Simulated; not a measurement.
All numbers below come from DFT PBE, scalar-relativistic, plane waves, PAW. All cells share a 420 eV cutoff and Γ-centred k meshes spaced about 0.3 Å⁻¹ or finer (0.25 for metals, 2π included). No spin polarisation.

These are static total energies at zero pressure.

Two forms of HfPd₂N₄ were relaxed alike.

A.

```cif
data_structure
_symmetry_space_group_name_H-M 'C2/m'
_symmetry_Int_Tables_number 12
_cell_length_a 11.4373
_cell_length_b 3.1254
_cell_length_c 5.3049
_cell_angle_alpha 90.000
_cell_angle_beta 116.711
_cell_angle_gamma 90.000
_cell_volume 169.39
loop_
_atom_site_label
_atom_site_type_symbol
_atom_site_symmetry_multiplicity
_atom_site_Wyckoff_symbol
_atom_site_fract_x
_atom_site_fract_y
_atom_site_fract_z
_atom_site_occupancy
Hf1 Hf 2 a 0.00000 0.00000 0.00000 1
Pd1 Pd 4 i 0.26700 0.00000 0.27315 1
N1 N 4 i 0.13420 0.50000 0.99504 1
N2 N 4 i 0.14158 0.00000 0.45812 1
```

B.

```cif
data_structure
_symmetry_space_group_name_H-M 'Fd-3m:1'
_symmetry_Int_Tables_number 227
_cell_length_a 8.7647
_cell_length_b 8.7647
_cell_length_c 8.7647
_cell_angle_alpha 90.000
_cell_angle_beta 90.000
_cell_angle_gamma 90.000
_cell_volume 673.30
loop_
_atom_site_label
_atom_site_type_symbol
_atom_site_symmetry_multiplicity
_atom_site_Wyckoff_symbol
_atom_site_fract_x
_atom_site_fract_y
_atom_site_fract_z
_atom_site_occupancy
Hf1 Hf 8 a 0.50000 0.00000 0.50000 1
Pd1 Pd 16 d 0.12500 0.87500 0.37500 1
N1 N 32 e 0.13652 0.86348 0.13652 1
```

Question: Which is lower in energy, and by how much?

Answer: B is lower, by 61 meV/atom. A has space group C2/m (No. 12), 12.1 Å³/atom and a gap of 0.32 eV on its mesh; B has the spinel type, space group Fd-3m (No. 227), 12.0 Å³/atom and a gap of 1.13 eV. Counting N atoms around Hf and Pd (those within 1.25 times the shortest such distance or 1.15 times the sum of covalent radii, 1.27 where that leaves under three), A has Hf 6, Pd 6 and B has Hf 4, Pd 6. Even the lower one lies +0.25 eV/atom against the reference forms of the elements (uncorrected), so neither is stable at this level. In A, Hf is surrounded by 6 N at 2.20–2.23 Å, 2 Pd at 2.73 Å and 2 Hf at 3.13 Å; around Pd lie 6 N at 2.06–2.22 Å and 1 Hf at 2.73 Å; around N on its first site lie 3 Pd at 2.18–2.22 Å and 2 Hf at 2.20 Å; 1 more site not described. In B, around Hf lie 4 N at 2.07 Å; Pd has 6 N at 2.10 Å; N is surrounded by 1 Hf at 2.07 Å and 3 Pd at 2.10 Å. Both come from trial cells of a structure search, whose lowest cell (I-42d, 11.7 Å³/atom) lies 69 meV/atom below the lower of the two.

These runs have no spin–orbit coupling, which can matter for Hf. Kohn–Sham gaps at this level usually fall short of measured ones. Small gaps are read on the mesh alone, and bands can cross between its points. With atoms moved at random, B came back. A had no clear such test and can be a saddle point. Some types were kept out of the candidates beforehand, so the set may lack a known form.

Timing: 3 of the runs behind this (PBE cell relaxation; inputs of 7 to 14 atoms) took 39 s to 3.4 min of wall time each, on one thread of Intel Xeon 6975P-C (Granite Rapids). Launch command: `dft run input.yaml --threads 1 --pin off --max-ram 2560MiB --backend cpu --events-out ev --progress --plain --runs-dir out`. The hosts were shared, so the times are rough. The program was a development build.
